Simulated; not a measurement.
# SiO2: the cell at several levels of theory, part 3 of 3

The system is SiO2, quartz host, a generated structure that needn't be the ground state.

Plane waves. The steps go on from the part before.

**4. Relaxation with PBEsol**

The cell of step 2 is the starting point.

File input.yaml:

```yaml
crystal:
  lattice:
    - [5.0200422884, 0.0, 0.0]
    - [-2.5100211442, 4.3474841499, 0.0]
    - [0.0, 0.0, 5.5094766996]
  atoms:
    - { symbol: Si, position: [0.5234748897, 0.5234748897, 0.0] }
    - { symbol: Si, position: [0.0, 0.4765251103, 0.6666666667] }
    - { symbol: Si, position: [0.4765251103, 0.0, 0.3333333333] }
    - { symbol: O, position: [0.2557642457, 0.4144596026, 0.7945742615] }
    - { symbol: O, position: [0.5855403974, 0.8413046431, 0.1279075948] }
    - { symbol: O, position: [0.1586953569, 0.7442357543, 0.4612409282] }
    - { symbol: O, position: [0.4144596026, 0.2557642457, 0.2054257385] }
    - { symbol: O, position: [0.7442357543, 0.1586953569, 0.5387590718] }
    - { symbol: O, position: [0.8413046431, 0.5855403974, 0.8720924052] }
kpoints:
  mp_grid: { grid: [6, 6, 4] }
hamiltonian:
  xc: pbesol
scf:
  occupations: { method: fermi_dirac, width: 0.02 }
relax:
  f_tol: 0.005
  cell: {}
output:
  write_density: true
  write_potential: true
  elf: true
  volumetric_format: npy
```

Started as:

```sh
dft run input.yaml --threads 2 --pin off --max-ram 20275MiB --backend cpu --events-out ev --progress --plain --runs-dir out
```

Output:

```text
Engine: dft, x86_64-unknown-linux-gnu
Pseudopotentials: kind: paw
Pseudopotential: Si, paw, valence charge 4, recommended cutoff 420 eV (normal), Si.paw
Pseudopotential: O, paw, valence charge 6, recommended cutoff 420 eV (normal), O.paw
Functional definition: PBEsol
  exchange = pbesol_x
  correlation = pbesol_c
Crystal: 9 atoms, lattice volume = 120.242 Å³
Basis set: ecut = 420 eV, 2365 PW (Γ), exchange–correlation on 72×72×80 points (8 copies of the dense FFT grid, shifted against one another)
Bands: 33, of which v1, the nominal top of the filled ones, is band 24 counted from 1 (23 counted from 0)
Symmetry: 6 space group operations
Space group: P3121 (ITA 152), of the structure as read, at distance tolerance 4.9e-5 Å
k-points: 24 of 144 (time reversal used)
Non-local potential: Si, projectors of the file, l = 0: 2, l = 1: 2, l = 2: 2
Non-local potential: O, projectors of the file, l = 0: 2, l = 1: 2, l = 2: 1
PAW form: soft (Blöchl's): semilocal exchange-correlation on the pseudo side does not see the compensation charge
PAW frozen core: Si, regenerated for the run's functional, and the local potential with it (the file was generated under x = pbe(κ = 0.804, μ = 0.2195149727645171), c = pbe(β = 0.06672455060314922))
PAW frozen core: O, regenerated for the run's functional, and the local potential with it (the file was generated under x = pbe(κ = 0.804, μ = 0.2195149727645171), c = pbe(β = 0.06672455060314922))
PAW one-centre angular grid: Si, 110 points (default); XC on 64 Gauss nodes
PAW one-centre angular grid: O, 110 points (default); XC on 64 Gauss nodes
Initial density: superposition of atomic densities (neutral atoms: chi_scale 0, normalization atom), corrected by the library's trained network
Initial wavefunctions: pseudopotential atomic-orbital guess
Functional: x = pbesol(κ = 0.804, μ = 0.12345679012345678), c = pbesol(β = 0.046)
SCF iter   1: F=—  HF=-5239.854633 eV  |F-HF|=—  |Δ(HF+E_count)|=         —  Δρ=1.19e-2  dr2=1.30e-1  ethr=1.77e-3  ⟨swp⟩=7.1  Hψ=4186  notcnv=0  defer=3
preconditioner: auto → Resta (q_TF=auto, 2.341 Å⁻¹)  ε∞=3.0  [insulator: Δε(μ)=5.464 eV  Ē_g=16.434 eV  σ=0.020 eV  W_gap=1.00  n_scr=22 (ndim 8)  ℏωp=23.5 eV  f_vac=0.149  D(μ)=0.00/eV (n_scr^D=0)  ε∞_Penn≈3.0]
SCF iter   2: F=—  HF=-5239.818234 eV  |F-HF|=—  |Δ(HF+E_count)|=   3.64e-2  Δρ=1.56e-3  dr2=1.06e-3  ethr=2.71e-4  ⟨swp⟩=2.4  Hψ=1556  notcnv=0  defer=57
SCF iter   3: F=—  HF=-5239.818654 eV  |F-HF|=—  |Δ(HF+E_count)|=   4.21e-4  Δρ=7.33e-4  dr2=4.00e-4  ethr=2.21e-6  ⟨swp⟩=2.3  Hψ=1358  notcnv=0  defer=57
SCF iter   4: F=—  HF=-5239.818888 eV  |F-HF|=—  |Δ(HF+E_count)|=   2.34e-4  Δρ=1.57e-4  dr2=2.84e-5  ethr=8.34e-7  ⟨swp⟩=2.2  Hψ=1113  notcnv=0  defer=57
SCF iter   5: F=—  HF=-5239.818923 eV  |F-HF|=—  |Δ(HF+E_count)|=   3.51e-5  Δρ=2.37e-5  dr2=1.24e-6  ethr=5.92e-8  ⟨swp⟩=2.9  Hψ=1478  notcnv=0  defer=57
SCF iter   6: F=-5239.818926 eV  HF=-5239.818926 eV  |F-HF|=6.41e-8  |Δ(HF+E_count)|=   3.02e-6  Δρ=3.59e-6  dr2=1.77e-8  ethr=2.08e-10  ⟨swp⟩=9.8  Hψ=5343  notcnv=0
SCF 1 converged in 6 iterations: F = -5239.818926 eV  dr2 = 1.77e-8
relax step   1: F+E_penalty+E_count = -5239.81892649 eV  Δ(F+E_penalty+E_count) = +0.000e0 eV  max|allowed force component| = 9.084e-2 eV/Å  Δτ_max = 0.0000 Å  P = -2.611 GPa  Ω = 120.242 Å³  (6 SCF iters, dr2 threshold 1.00e-7 eV, accepted)
Crystal: 9 atoms, lattice volume = 119.287 Å³
Basis set: ecut = 420 eV, 2317 PW (Γ), exchange–correlation on 72×72×80 points (8 copies of the dense FFT grid, shifted against one another)
Initial density: handed on by an earlier stage of this run
Initial wavefunctions: those handed on with the density
iter 1 solved again at ethr=6.33e-6 eV; its pass at ethr=3.10e-3 eV (dr2=3.04e-3 eV) is discarded
SCF iter   1: F=—  HF=-5239.834163 eV  |F-HF|=—  |Δ(HF+E_count)|=         —  Δρ=1.56e-3  dr2=2.54e-3  ethr=6.33e-6  ⟨swp⟩=3.8  Hψ=3609  notcnv=0
preconditioner: auto → Resta (q_TF=auto, 2.344 Å⁻¹)  ε∞=3.0  [insulator: Δε(μ)=5.641 eV  Ē_g=16.604 eV  σ=0.020 eV  W_gap=1.00  n_scr=22 (ndim 8)  ℏωp=23.6 eV  f_vac=0.133  D(μ)=0.00/eV (n_scr^D=0)  ε∞_Penn≈3.0]
SCF iter   2: F=—  HF=-5239.833410 eV  |F-HF|=—  |Δ(HF+E_count)|=   7.53e-4  Δρ=5.45e-4  dr2=2.48e-4  ethr=5.29e-6  ⟨swp⟩=2.0  Hψ=1407  notcnv=0
SCF iter   3: F=—  HF=-5239.833363 eV  |F-HF|=—  |Δ(HF+E_count)|=   4.74e-5  Δρ=2.44e-4  dr2=7.31e-5  ethr=5.18e-7  ⟨swp⟩=1.0  Hψ=792  notcnv=0
SCF iter   4: F=—  HF=-5239.833358 eV  |F-HF|=—  |Δ(HF+E_count)|=   5.02e-6  Δρ=4.16e-5  dr2=1.62e-6  ethr=1.52e-7  ⟨swp⟩=2.1  Hψ=1368  notcnv=0
SCF iter   5: F=-5239.833361 eV  HF=-5239.833361 eV  |F-HF|=8.26e-8  |Δ(HF+E_count)|=   2.85e-6  Δρ=7.76e-6  dr2=5.09e-8  ethr=1.87e-9  ⟨swp⟩=9.0  Hψ=5222  notcnv=0
SCF 2 converged in 5 iterations: F = -5239.833361 eV  dr2 = 5.09e-8
relax step   2: F+E_penalty+E_count = -5239.83336088 eV  Δ(F+E_penalty+E_count) = -1.443e-2 eV  max|allowed force component| = 4.138e-2 eV/Å  Δτ_max = 0.0028 Å  P = -1.350 GPa  Ω = 119.287 Å³  energy of the carried Pulay correction = +3.661e-3 eV  (5 SCF iters, dr2 threshold 9.00e-7 eV, accepted)
Crystal: 9 atoms, lattice volume = 118.166 Å³
iter 1 solved again at ethr=8.62e-6 eV; its pass at ethr=3.10e-3 eV (dr2=4.14e-3 eV) is discarded
SCF iter   1: F=—  HF=-5239.843111 eV  |F-HF|=—  |Δ(HF+E_count)|=         —  Δρ=1.85e-3  dr2=3.46e-3  ethr=8.62e-6  ⟨swp⟩=3.6  Hψ=3635  notcnv=0  defer=1
preconditioner: auto → Resta (q_TF=auto, 2.348 Å⁻¹)  ε∞=3.0  [insulator: Δε(μ)=5.698 eV  Ē_g=16.680 eV  σ=0.020 eV  W_gap=1.00  n_scr=22 (ndim 8)  ℏωp=23.7 eV  f_vac=0.128  D(μ)=0.00/eV (n_scr^D=0)  ε∞_Penn≈3.0]
SCF iter   2: F=—  HF=-5239.842113 eV  |F-HF|=—  |Δ(HF+E_count)|=   9.97e-4  Δρ=6.88e-4  dr2=3.61e-4  ethr=7.21e-6  ⟨swp⟩=2.0  Hψ=1439  notcnv=0
SCF iter   3: F=—  HF=-5239.842047 eV  |F-HF|=—  |Δ(HF+E_count)|=   6.64e-5  Δρ=3.03e-4  dr2=1.02e-4  ethr=7.51e-7  ⟨swp⟩=1.0  Hψ=792  notcnv=0
SCF iter   4: F=—  HF=-5239.842043 eV  |F-HF|=—  |Δ(HF+E_count)|=   3.34e-6  Δρ=4.97e-5  dr2=2.19e-6  ethr=2.12e-7  ⟨swp⟩=2.0  Hψ=1368  notcnv=0
SCF iter   5: F=-5239.842048 eV  HF=-5239.842047 eV  |F-HF|=9.77e-8  |Δ(HF+E_count)|=   3.91e-6  Δρ=9.34e-6  dr2=7.11e-8  ethr=1.87e-9  ⟨swp⟩=9.3  Hψ=5304  notcnv=0
SCF 3 converged in 5 iterations: F = -5239.842048 eV  dr2 = 7.11e-8
relax step   3: F+E_penalty+E_count = -5239.84204751 eV  Δ(F+E_penalty+E_count) = -8.687e-3 eV  max|allowed force component| = 2.627e-2 eV/Å  Δτ_max = 0.0048 Å  P = +0.097 GPa  Ω = 118.166 Å³  energy of the carried Pulay correction = +7.996e-3 eV  (5 SCF iters, dr2 threshold 9.00e-7 eV, accepted)
[... 11 lines left out ...]
relax step   4: F+E_penalty+E_count = -5239.85271164 eV  Δ(F+E_penalty+E_count) = -1.066e-2 eV  max|allowed force component| = 1.004e-2 eV/Å  Δτ_max = 0.0457 Å  P = -0.026 GPa  Ω = 116.594 Å³  energy of the carried Pulay correction = +1.415e-2 eV  (6 SCF iters, dr2 threshold 4.31e-8 eV, accepted)
[... 10 lines left out ...]
relax step   5: F+E_penalty+E_count = -5239.85404251 eV  Δ(F+E_penalty+E_count) = -1.331e-3 eV  max|allowed force component| = 2.071e-3 eV/Å  Δτ_max = 0.0081 Å  P = +0.000 GPa  Ω = 116.294 Å³  energy of the carried Pulay correction = +1.533e-2 eV  (6 SCF iters, dr2 threshold 6.30e-9 eV, accepted)
[... 9 lines left out ...]
relax step   6: F+E_penalty+E_count = -5239.84116343 eV  Δ(F+E_penalty+E_count) = +1.288e-2 eV  max|allowed force component| = 2.042e-3 eV/Å  Δτ_max = 0.0000 Å  P = -0.214 GPa  Ω = 116.294 Å³  stress off target by 2.26e-1 GPa  SCF on the basis re-selected at this cell (its energy is not comparable with the rows above)  (5 SCF iters)
[... 11 lines left out ...]
relax step   7: F+E_penalty+E_count = -5239.84413126 eV  Δ(F+E_penalty+E_count) = -2.968e-3 eV  max|allowed force component| = 1.499e-3 eV/Å  Δτ_max = 0.0120 Å  P = -0.008 GPa  Ω = 115.660 Å³  energy of the carried Pulay correction = +2.467e-3 eV  (5 SCF iters, dr2 threshold 1.28e-7 eV, accepted)
iter 1 solved again at ethr=2.32e-7 eV; its pass at ethr=3.10e-3 eV (dr2=1.12e-4 eV) is discarded
SCF iter   1: F=—  HF=-5239.841978 eV  |F-HF|=—  |Δ(HF+E_count)|=         —  Δρ=4.20e-5  dr2=3.72e-7  ethr=2.32e-7  ⟨swp⟩=3.6  Hψ=6611  notcnv=0
preconditioner: auto → Resta (q_TF=auto, 2.356 Å⁻¹)  ε∞=3.1  [insulator: Δε(μ)=5.716 eV  Ē_g=16.687 eV  σ=0.020 eV  W_gap=1.00  n_scr=22 (ndim 8)  ℏωp=23.9 eV  f_vac=0.112  D(μ)=0.00/eV (n_scr^D=0)  ε∞_Penn≈3.1]
SCF iter   2: F=—  HF=-5239.841976 eV  |F-HF|=—  |Δ(HF+E_count)|=   2.60e-6  Δρ=1.97e-5  dr2=1.11e-7  ethr=7.75e-10  ⟨swp⟩=2.2  Hψ=1282  notcnv=0
SCF iter   3: F=—  HF=-5239.841976 eV  |F-HF|=—  |Δ(HF+E_count)|=   1.54e-7  Δρ=7.04e-6  dr2=1.72e-8  ethr=2.32e-10  ⟨swp⟩=2.7  Hψ=1273  notcnv=0
SCF iter   4: F=—  HF=-5239.841976 eV  |F-HF|=—  |Δ(HF+E_count)|=   2.87e-8  Δρ=8.93e-7  dr2=1.27e-9  ethr=3.58e-11  ⟨swp⟩=2.5  Hψ=1291  notcnv=0
SCF iter   5: F=-5239.841976 eV  HF=-5239.841976 eV  |F-HF|=5.46e-12  |Δ(HF+E_count)|=   2.03e-9  Δρ=2.61e-7  dr2=4.87e-11  ethr=1.00e-12  ⟨swp⟩=5.4  Hψ=4308  notcnv=0
SCF 8 converged in 5 iterations: F = -5239.841976 eV  dr2 = 4.87e-11
relax step   8: F+E_penalty+E_count = -5239.84197597 eV  Δ(F+E_penalty+E_count) = +2.155e-3 eV  max|allowed force component| = 1.480e-3 eV/Å  Δτ_max = 0.0000 Å  P = -0.029 GPa  Ω = 115.660 Å³  stress off target by 3.07e-2 GPa  SCF on the basis re-selected at this cell (its energy is not comparable with the rows above)  (5 SCF iters)
basis re-selected at this cell: Δ(F+E_penalty+E_count) = +2.155e-3 eV, ΔP = -0.021 GPa vs the last step (what re-selecting the basis moved, of the pressure what is left beyond the Pulay correction that the steps carried, after the strain that the cell walked since its last selection, with what the two solves' SCF thresholds leave and, on support functions, any second-order correction that the steps lacked; it is no measure of the basis error at this ecutwfc). This SCF's stress stands 3.07e-2 GPa from its target on what of the cell is left free (relax.cell.stress_tol is 5.00e-2 GPa) and its largest allowed force component is 1.48e-3 eV/Å (relax.f_tol is 5.00e-3 eV/Å): within both
SCF converged after 5 iterations
Free energy (F): -5239.841976 eV
Harris-Foulkes:  -5239.841976 eV  (|F-HF|=5.46e-12)
Internal energy: -5239.841976 eV  (E = F + TS)
E sigma→0 (E₀):  -5239.841976 eV
Fermi energy:    5.131554 eV
--- Per-component energies (eV) ---
  E_band       = -216.716279
  E_kinetic    = 1202.251740
  E_local      = -2966.922418  (includes V_loc(G=0)·N_el)
  E_nonlocal   = 362.856992
  E_hartree    = 1060.153492
  E_xc         = -604.424075
  E_vxc        = -705.720015  (∫ρ·V_xc dr)
  E_paw        = -2417.633318  (= ΣΔE_a)
  E_vpaw       = -229.504861  (= ΣTr[D̂ρ^β])
  E_aug_tail   = 0.015585  (compensation charges beyond the density's cutoff)
  E_ewald      = -1876.446383
  E_core_change = 0.306409  (= ΣΔE_core)
  E_smearing   = -0.000000  (= −TS)
  E_closure    = -0.000000  (closes the sum)
  Σ components = -5239.841976   (vs F -5239.841976, Δ=0.00e0)
--- Forces (eV/Å), atoms counted from 1 ---
  atom   1  Si     0.00074003     0.00128176     0.00000000
  atom   2  Si     0.00074003    -0.00128176    -0.00000000
  atom   3  Si    -0.00148005     0.00000000    -0.00000000
  atom   4  O      0.00038810     0.00019434    -0.00112509
  atom   5  O     -0.00036235     0.00023893    -0.00112509
  atom   6  O     -0.00002575    -0.00043327    -0.00112509
  atom   7  O     -0.00002575     0.00043327     0.00112509
  atom   8  O     -0.00036235    -0.00023893     0.00112509
  atom   9  O      0.00038810    -0.00019434     0.00112509
  max |Σ_I F_I| component: 6.61e-17 eV/Å
--- Stress (GPa, compression-positive) ---
       -0.030708       0.000000       0.000000
       -0.000000      -0.030708      -0.000000
        0.000000       0.000000      -0.025351
  P = ⅓ Tr σ = -0.0289 GPa (-0.289 kbar)
--- Band table (eV; the first three rows and the last of 24) ---
  k-point 0: bands = ["-17.0012", "-15.4908", "-15.4908", "-14.8491", "-14.8289", "-14.8289", "-5.9597", "-5.9597", "-3.1322", "-3.1157", "-2.9249", "-2.9249", "-0.6426", "-0.6426", "-0.4350", "-0.1804", "0.7898", "0.7898", "0.8054", "1.2525", "1.2525", "1.5825", "1.9375", "1.9375", "7.9693", "11.3079", "11.3079", "11.7397", "11.7397", "12.9515", "13.5681", "14.2392", "14.6353"]
  k-point 1: bands = ["-16.8812", "-16.0425", "-15.0391", "-14.8482", "-14.8396", "-14.8168", "-6.7551", "-4.9229", "-3.3505", "-3.2222", "-3.1951", "-2.5366", "-0.7220", "-0.4070", "-0.3531", "0.0071", "0.5010", "0.6769", "0.7683", "0.7699", "1.1799", "1.7311", "2.0272", "2.1571", "8.5670", "11.1629", "11.2015", "11.2572", "12.2195", "12.8058", "13.1624", "14.1344", "14.1617"]
  k-point 2: bands = ["-16.5413", "-16.5413", "-14.8600", "-14.8455", "-14.8455", "-14.8112", "-7.0560", "-3.9592", "-3.9592", "-3.3137", "-3.3137", "-2.3282", "-0.4450", "-0.4450", "-0.3339", "0.2586", "0.2586", "0.4434", "0.4434", "0.7424", "1.0490", "2.0427", "2.0427", "2.1623", "9.9138", "9.9138", "11.0521", "11.7521", "11.7521", "12.6876", "13.5723", "13.5723", "13.7206"]
  k-point 23: bands = ["-16.4281", "-15.7970", "-15.7970", "-14.9318", "-14.8799", "-14.8799", "-5.4135", "-5.4135", "-4.2829", "-2.8284", "-2.8284", "-2.6787", "-0.9962", "-0.5418", "-0.5418", "0.3327", "0.3327", "0.3363", "1.2897", "1.3269", "1.3269", "1.4934", "1.6778", "1.6778", "10.8610", "11.7693", "11.7693", "12.0713", "12.0713", "12.2149", "12.9427", "12.9427", "13.7050"]
--- Relaxed structure (6 steps of the walk, 6 accepted, 2 SCFs on fresh bases) ---
  F+E_penalty+E_count = -5239.84197597 eV   max|allowed force component| = 1.480e-3 eV/Å   (the final SCF, on the basis selected at the relaxed cell)
  cell:  # Å, volume = 115.6602 Å³
    - [4.952796286339266, 1.6323553388553839e-34, 1.958826406626461e-34]
    - [-2.476398143169633, 4.289247403739031, -3.766000920979701e-18]
    - [2.1498042896404016e-34, -4.772575036406354e-18, 5.444428696862512]
  atoms:
    - { symbol: Si, position: [0.5291435653142638, 0.5291435653142639, 4.7152532378810596e-20] }
    - { symbol: Si, position: [-1.106514079451973e-16, 0.47085643468573607, 0.6666666666666669] }
    - { symbol: Si, position: [0.4708564346857363, -1.6625740851669318e-20, 0.3333333333333333] }
    - { symbol: O, position: [0.26603419101765047, 0.41268444421298733, 0.7862398855829245] }
    - { symbol: O, position: [0.5873155557870124, 0.853349746804663, 0.11957321891625763] }
    - { symbol: O, position: [0.14665025319533695, 0.7339658089823494, 0.452906552249591] }
    - { symbol: O, position: [0.41268444421298733, 0.2660341910176504, 0.2137601144170757] }
    - { symbol: O, position: [0.7339658089823495, 0.14665025319533698, 0.547093447750409] }
    - { symbol: O, position: [0.8533497468046629, 0.5873155557870123, 0.8804267810837424] }
```

Wall time 25 s (2 threads of AMD EPYC 7R13 (Zen 3), shared host); peak memory 0.42 GiB.

The path of the relaxation:

```
step  energy change (meV/atom)  largest force (eV/Å)  pressure (GPa)  volume (Å³/atom)
   1                       0.0                0.0908           -2.61            13.360
   2                      -1.6                0.0414           -1.35            13.254
   3                      -2.6                0.0263            0.10            13.130
   4                      -3.8                0.0100           -0.03            12.955
   5                      -3.9                0.0021            0.00            12.922
   6                      -2.5                0.0020           -0.21            12.922
   7                      -2.8                0.0015           -0.01            12.851
   8                      -2.6                0.0015           -0.03            12.851
```

Steps 6, 8 solve the same cell on a plane-wave basis chosen anew, so the energy can jump there without a move.

The table lists every geometry solved, with passes on a fresh basis, whose energies don't compare exactly with the rows above.

|  | before | after | change |
| --- | --- | --- | --- |
| a (Å) | 5.020 | 4.953 | -1.34 % |
| c (Å) | 5.509 | 5.444 | -1.18 % |
| volume (Å³/atom) | 13.360 | 12.851 | -3.81 % |
| shortest distance (Å) | 1.625 | 1.619 | -0.37 % |
| space group | P3_121 | P3_121 | same |

**5. The cells side by side**

The summary covers parts 1 to 3.

```
 level  a (Å)  c (Å)  volume (Å³/atom)  space group  SCF geometries
   PBE  5.020  5.509            13.360       P3_121              11
r2SCAN  4.919  5.415            12.610       P3_121               7
PBEsol  4.953  5.444            12.851       P3_121               8
```

The first relaxation changed the volume by +5.8 % from the start. The volume runs from r2SCAN (least) to PBE (most), a spread of 6.0 %, or 1.9 % in length if all axes shared it alike.
